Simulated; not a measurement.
Method: DFT PBE, scalar-relativistic, plane waves, PAW. Settings: cutoff 420 eV, Γ-centred meshes spaced at most about 0.3 Å⁻¹, and about 0.25 Å⁻¹ or finer for metals (2π included), Gaussian smearing. No spin polarisation.

Each guess is relaxed in cell and atoms at zero pressure, on a coarse mesh first where it starts far from rest and then on a converged one. The steps can't lower the symmetry of the start, but it can rise. Energies are static (0 K, no zero-point motion).

Two unrelaxed guesses for InGaP₂:

A.

```yaml
crystal:
  lattice:
    - [3.90362, 0.00000, 0.00000]
    - [0.00000, 3.90362, 0.00000]
    - [0.00000, 0.00000, 5.52055]
  atoms:
    - { symbol: In, position: [0.50000, 0.50000, 0.50000] }
    - { symbol: Ga, position: [0.00000, 0.00000, 0.00000] }
    - { symbol: P, position: [0.00000, 0.00000, 0.50000] }
    - { symbol: P, position: [0.50000, 0.50000, 0.00000] }
```

B.

```yaml
crystal:
  lattice:
    - [5.36663, 0.00000, 0.00000]
    - [0.00000, 5.51547, 0.00000]
    - [0.00000, 0.00000, 2.74991]
  atoms:
    - { symbol: In, position: [0.00000, 0.00000, 0.17434] }
    - { symbol: Ga, position: [0.50000, 0.00000, 0.81439] }
    - { symbol: P, position: [0.00000, 0.70285, 0.61192] }
    - { symbol: P, position: [0.00000, 0.29715, 0.61192] }
```

**Question.** Where do they end, and which end is lower?

**Answer.** A ends lower, by 0.47 eV/atom. A: P4/mmm at 21.0 Å³/atom → P4/mmm at 19.4 Å³/atom; B: Pmm2 at 20.3 Å³/atom → Pmmm at 28.2 Å³/atom. Counting P atoms around Ga and In (those within 1.25 times the shortest such distance or 1.15 times the sum of covalent radii; the shortest distance is added where it is long for a bond), the end of A has In 6, Ga 6 and the end of B has In 4 from 3.0 Å, Ga 4 from 3.6 Å. The end of B holds P–P pairs (shortest 2.03 Å); in the end of A the shortest P–P distance is 3.80 Å. End of A. Conventional cell: a = 3.804 Å, c = 5.362 Å. In has 6 P at 2.68–2.69 Å; Ga has 6 P at 2.68–2.69 Å; around P on its first site lie 2 In at 2.68 Å and 4 Ga at 2.69 Å; 1 more site not described. End of B. Conventional cell: a = 3.128 Å, b = 5.083 Å, c = 7.090 Å. In is surrounded by 4 P at 2.97 Å, 4 Ga at 2.98 Å and 2 In at 3.13 Å; Ga has 4 In at 2.98 Å, 2 Ga at 3.13 Å and 4 P at 3.58 Å; P has 1 P at 2.03 Å, 2 In at 2.97 Å, 2 P at 3.13 Å and 2 Ga at 3.58 Å.

Ends held by symmetry can be saddle points. Neither end is the lowest form computed: that has In and Ga ordered on zinc blende sites, space group P-4m2 (No. 115) and lies 0.35 eV/atom below the better end. Even the lowest of the cells shown lies +0.04 eV/atom against the elements. Some structure types and database cells were kept out of the candidates from the start, so a known form may be missing.
